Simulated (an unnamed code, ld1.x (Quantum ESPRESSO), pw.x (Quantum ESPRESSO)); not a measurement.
Equation-of-state test of one TM potential (mercury (Hg))

ld1.x (Quantum ESPRESSO) 7.5 input, shortened:

```
&input
   title='Hg', zed=80., rel=1, dft='PBE', iswitch=3,
   config='[Xe] 4f14 5d10 6s0 6p0'
 /
 &inputp
   pseudotype=2, tm=.true., lloc=0,
   nlcc=.false.
 /
3
6P  2  1   0.00   0.00  2.80  2.80  0.0
5D  3  2  10.00   0.00  1.35  1.35  0.0
6S  1  0   0.00   0.00  2.10  2.10  0.0
 &test
   configts(1)='5d10 6s0 6p0'
 /
```

Atomic tests: cutoffs needed: 70 Ry and 90 Ry (the cutoffs (Ry, on a coarse ladder) from which the occupation-weighted sum of valence levels, in a spherical-Bessel basis at the reference potential, stays within 10 and 1 mRy of its value at 400 Ry); ghost test: no extra level below or beside the all-electron valence levels (p, d, s, f tested) (spherical-Bessel basis up to 400 Ry, 20 bohr box); largest excitation error: -99 meV (all-electron minus pseudo) for 5d9 6s0 6p0, out of 7 test configurations.

Crystal test: sc Hg in pw.x 7.5, no spin, 11³ k-points, Fermi–Dirac smearing 0.01 Ry, cutoffs 110/440 Ry. The reference is all-electron LAPW (unnamed code) with the same functional, mesh and smearing; V0 and B0 come from Birch–Murnaghan fits to the pressures at five volumes. Errors are pseudo minus all-electron; Δ is the rms difference of the E(V) curves that follow from these fits, minima aligned, over ±6 % about the mean V0. Mesh and smearing are coarse, so the numbers serve the comparison and aren't converged zero-temperature values; the lattice is a test structure that the element need not adopt.

All-electron: a0 = 3.098 Å (V0 = 29.74 Å³/atom), B0 = 14.3 GPa.

Question: How far does the potential miss the all-electron equation of state?

Answer: mean pressure error (GPa): -0.42; a0 (Å): 3.070; a0 error (%): -0.91; B0 error (%): +22.7; Δ (meV/atom): 2.8. This is a poor potential for the solid.

| V (Å³/atom) | P all-electron (GPa) | P pseudo (GPa) |
| --- | --- | --- |
| 28.131 | 1.04 | 0.56 |
| 28.872 | 0.48 | 0.04 |
| 29.612 | 0.06 | -0.36 |
| 30.352 | -0.26 | -0.66 |
| 31.093 | -0.51 | -0.88 |

Question: At the middle volume, how do free energy and pressure move when the wave cutoff is lowered (ecutrho kept at four times it)?

Answer:

| cutoff (Ry) | shift of F (meV/atom) | shift of P (GPa) |
| --- | --- | --- |
| 50 | +206.2 | -0.06 |
| 66 | +122.4 | -2.13 |
| 88 | +7.7 | -0.46 |

The run at the middle volume (56 k-points, 9 iterations) took about 24 s on one core of a shared host (Neoverse-V2, 96 threads, 742 GiB, load 22).
